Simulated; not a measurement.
# F started on an O site next to a Si vacancy in α-quartz SiO2, 71 atoms, charge 0

All numbers come from an electronic-structure code (PAW, plane waves, no spin–orbit coupling) at the single k point (¼, ¼, ¼) without its symmetry partners. The atoms were relaxed with PBEsol in a fixed cell; other functionals are single points on those atoms unless said otherwise. The valence top and gap of the host come from its small cell on a dense mesh, with the band extrema sought between the mesh points, lined up by the mean potential, PBEsol gap 5.72 eV, HSE06 gap 7.67 eV.

Cell: a = 9.902 Å, b = 9.902 Å, c = 10.886 Å, α = 90.00°, β = 90.00°, γ = 120.00°.

Nearest atoms after relaxation, from the placed atom (for vacancies from the middle of the vacant sites): Si at 1.58 Å, O at 2.58 Å, O at 2.58 Å, O at 2.58 Å, O at 2.63 Å, O at 3.14 Å, O at 3.19 Å, O at 3.19 Å.

Chemical potentials μ are those of reference phases of the elements at zero temperature by the same functional (the usual solids, diamond for C, grey Sn, and the molecules H2, N2, O2, F2, Cl2, Br2 and S8).

```csv
functional,E(defect) − E(host) − Σ nμ + q·E_VBM (eV),monopole (eV),alignment (eV),formation energy at E_F = VBM (eV),moment (μB),"wall time, shared host"
PBEsol,11.38,0.00,0.00,11.38,1.0,54 s on NVIDIA GB300 (relaxation)
HSE06,11.89,0.00,0.00,11.89,1.0,46 s on NVIDIA GB300
```

HSE06 one-electron levels near the gap (the ten most localised at most), from the host's valence top:

| level (eV) | spin | filling | atoms sharing it | element of the atom with most weight |
| --- | --- | --- | --- | --- |
| -0.05 | down | 1.00 | 22.1 | spread |
| -0.04 | up | 1.00 | 25.7 | spread |
| 0.06 | down | 1.00 | 4.4 | O |
| 0.30 | up | 1.00 | 3.2 | O |
| 0.33 | down | 1.00 | 3.3 | O |
| 1.18 | up | 1.00 | 2.9 | O |
| 1.28 | down | 1.00 | 3.1 | O |
| 3.50 | down | 0.00 | 1.6 | O |
| 7.73 | up | 0.00 | 5.0 | O |
| 7.75 | down | 0.00 | 5.0 | O |

PBEsol tends to spread a hole over several anions where a hybrid would trap it on one, and single points on PBEsol atoms lack that distortion.

All elements are taken at their own reference at once; growth conditions shift these energies, within the limits that competing phases set.

One k point and a cell of this size can leave errors of several tenths of an eV in such numbers.
